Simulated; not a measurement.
## Notes on LaVO₃

```
V O La
1.0
     3.97480    0.00000    0.00000
     0.00000    3.97480    0.00000
     0.00000    0.00000    3.97480
V O La
1 3 1
Cartesian
  0.0000 0.0000 0.0000
  1.9874 0.0000 0.0000
  0.0000 1.9874 0.0000
  0.0000 0.0000 1.9874
  1.9874 1.9874 1.9874
```

Level: PBE, with U_eff = 3.18 eV on V d (all-electron-ortho-atomic projectors), collinear spin; 420 eV; 6×6×6 Γ-centred mesh; fermi-dirac occupations (width 0.0403 eV); the program, fixed geometry.

Magnetic state (reached from a saved solution, and it need not be the lowest): V1 up.

(1) How large are the moments?

(2) Which element gives electrons and which takes them?

(3) Metal or insulator? Give the gap.

(4) Are the atoms at rest?

Origin: a known structure type with other elements, at an estimated volume, so it need not be a known compound. Caveats: the gap is not wide against the smearing.

Results:

(1) V1 +1.78 μB of spin moment in Bader basins; net size 2.00 μB a cell.

(2) Bader charges in e: La +2.08, V +1.92, O -1.33. In the mean La gives up most and O takes most.

(3) The gap is 0.05 eV, indirect or between spins (the least direct gap found is 1.38 eV). A semilocal functional usually gives too small a gap.

(4) The forces vanish by the symmetry of the sites.

Time and hardware: the run behind this (5 atoms in its input) took 2.3 min of wall time on one thread (processor not recorded). The program was a development build.
